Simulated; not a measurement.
An input for a plane-wave PAW code:

```yaml
crystal:
  lattice:
    - [3.8194102642, 0.0, 0.0]
    - [-1.9097051321, 3.3077063163, 0.0]
    - [0.0, 0.0, 3.4757192223]
  atoms:
    - { symbol: Lu, position: [0.0, 0.0, 0.0] }
    - { symbol: P, position: [0.6666666667, 0.3333333333, 0.5] }
basis:
  ecutwfc: 420
  ecutrho_ratio: 4
kpoints:
  mp_grid: { grid: [10, 10, 10] }
hamiltonian:
  xc: pbesol
scf:
  occupations: { method: gaussian, width: 0.05 }
output:
  forces: true
  stress: true
  eigenvalues: true
  populations: true
  hubbard: { sites: [{ species: Lu, l: f }] }
```

Launched as:
```sh
dft run input.yaml --threads 2 --pin off --max-ram 2662MiB --backend cpu --events-out ev --progress --plain --runs-dir out
```

This is a trial structure: such lanthanide and actinide compounds mostly take the rock-salt structure.

About how long does the run take on 2 threads of Arm Neoverse V2, with other jobs on the host, and how much memory does it need?

About 4.5 s, with a peak of 0.38 GiB.

What the program printed, in part:

```
Lu: projections on atomic orbitals take those of the free atom [Kr 4d10] 4f14 5s2 5p6 5d1 6s2, of charge +0.00 (hamiltonian.pseudopotentials.projection_atoms); the dataset's partial waves leave at most 5.1e-5 of an orbital's norm unspanned inside its sphere
Pseudopotentials: kind: paw
Pseudopotential: Lu, paw, valence charge 25, recommended cutoff 420 eV (normal), Lu.paw
Pseudopotential: P, paw, valence charge 5, recommended cutoff 420 eV (normal), P.paw
Crystal: 2 atoms, lattice volume = 43.910 Å³
Basis set: ecut = 420 eV, 863 PW (Γ), exchange–correlation on 54×54×48 points (8 copies of the dense FFT grid, shifted against one another)
Bands: 19, of which v1, the nominal top of the filled ones, is band 15 counted from 1 (14 counted from 0)
Symmetry: 12 space group operations
Space group: P-6m2 (ITA 187), of the structure as read, at distance tolerance 3.5e-5 Å
k-points: 84 of 1000 (time reversal used)
Initial density: superposition of atomic densities (neutral atoms: chi_scale 0, normalization atom), corrected by the library's trained network
Initial wavefunctions: pseudopotential atomic-orbital guess
Functional: x = pbesol(κ = 0.804, μ = 0.12346), c = pbesol(β = 0.046)
```

```
SCF iter   1: F=—  HF=-15354.003546 eV  |F-HF|=—  |Δ(HF+E_count)|=         —  Δρ=4.07e-3  dr2=8.08e-3
SCF iter   2: F=—  HF=-15354.000169 eV  |F-HF|=—  |Δ(HF+E_count)|=   3.38e-3  Δρ=1.78e-3  dr2=1.07e-3
SCF iter   3: F=—  HF=-15354.000122 eV  |F-HF|=—  |Δ(HF+E_count)|=   4.68e-5  Δρ=9.23e-4  dr2=1.57e-4
SCF iter   4: F=—  HF=-15354.000208 eV  |F-HF|=—  |Δ(HF+E_count)|=   8.59e-5  Δρ=3.66e-4  dr2=4.09e-5
SCF iter   5: F=—  HF=-15354.000188 eV  |F-HF|=—  |Δ(HF+E_count)|=   2.02e-5  Δρ=1.14e-4  dr2=2.28e-6
SCF iter   6: F=—  HF=-15354.000190 eV  |F-HF|=—  |Δ(HF+E_count)|=   2.03e-6  Δρ=3.08e-5  dr2=1.87e-7
SCF iter   7: F=-15354.000190 eV  HF=-15354.000190 eV  |F-HF|=3.54e-9  |Δ(HF+E_count)|=   2.20e-7  Δρ=3.69e-6  dr2=2.59e-9
```

```
SCF 1 converged in 7 iterations: F = -15354.000190 eV  dr2 = 2.59e-9
SCF converged after 7 iterations
Free energy (F): -15354.000190 eV
E sigma→0 (E₀):  -15354.000055 eV
Entropy (-TS):   -0.000270 eV (-0.135 meV/atom)
Fermi energy:    12.063955 eV
--- Per-component energies (eV) ---
  E_band       = -10.382839
  E_kinetic    = 490.098037
  E_local      = -7308.847875  (includes V_loc(G=0)·N_el)
  E_nonlocal   = 615.551556
  E_hartree    = 3084.993407
  E_xc         = -278.595245
  E_vxc        = -319.634716  (∫ρ·V_xc dr)
  E_paw        = -7809.128983  (= ΣΔE_a)
  E_vpaw       = 342.462907  (= ΣTr[D̂ρ^β])
  E_aug_tail   = 0.000038  (compensation charges beyond the density's cutoff)
  E_ewald      = -4149.309120
  E_core_change = 1.238264  (= ΣΔE_core)
  E_smearing   = -0.000270  (= −TS)
--- Forces (eV/Å), atoms counted from 1 ---
  atom   1  Lu     0.00000000     0.00000000     0.00000000
  atom   2  P      0.00000000     0.00000000     0.00000000
--- Stress (GPa, compression-positive) ---
       -3.209397       0.000000       0.000000
        0.000000      -3.209397       0.000000
        0.000000       0.000000      -3.690983
  P = ⅓ Tr σ = -3.3699 GPa (-33.699 kbar)
--- Band table (eV; the first three rows and the last of 84) ---
  k-point 0: bands = ["-43.9236", "-14.6131", "-14.6131", "-14.4221", "0.9457", "7.2391", "7.2958", "7.2989", "7.2989", "7.3097", "7.3097", "7.3120", "10.7915", "10.7915", "11.7740", "12.5538", "14.9417", "16.6431", "16.6431"]
  k-point 1: bands = ["-43.9227", "-14.6105", "-14.6105", "-14.4503", "1.0736", "7.2383", "7.2958", "7.2970", "7.2970", "7.3054", "7.3112", "7.3112", "10.8673", "10.8673", "10.8743", "13.1369", "15.3165", "15.6334", "15.6334"]
  k-point 2: bands = ["-43.9204", "-14.6035", "-14.6035", "-14.5233", "1.4381", "7.2309", "7.2866", "7.2866", "7.2906", "7.2960", "7.3212", "7.3212", "9.4943", "11.0726", "11.0726", "14.0545", "14.6751", "14.6751", "16.0290"]
  k-point 83: bands = ["-43.9089", "-14.7049", "-14.6731", "-14.6637", "3.0736", "7.2504", "7.2786", "7.3004", "7.3093", "7.3367", "7.3436", "7.3519", "8.4953", "8.5774", "10.4742", "13.2112", "15.2814", "17.2786", "17.9143"]
--- Löwdin populations: 2 sites ---
  site symbol       q [e]
     0     Lu     24.5838
     1      P      5.3544
--- Occupation matrices: 1 shell (Löwdin-built; ε = 2.00e-2, provisional) ---
  Lu0 f_4F -      Tr n = 6.9950  λ = 0.999 0.999 0.999 0.999 0.999 0.999 0.999
```

In short (PBEsol): pressure -3.4 GPa, gap on the mesh zero (metallic).

Total energies depend on the potentials used, so only differences within one code and one set of settings carry meaning.

Scalar-relativistic only: spin–orbit splittings of the heavy atoms' levels are missing.
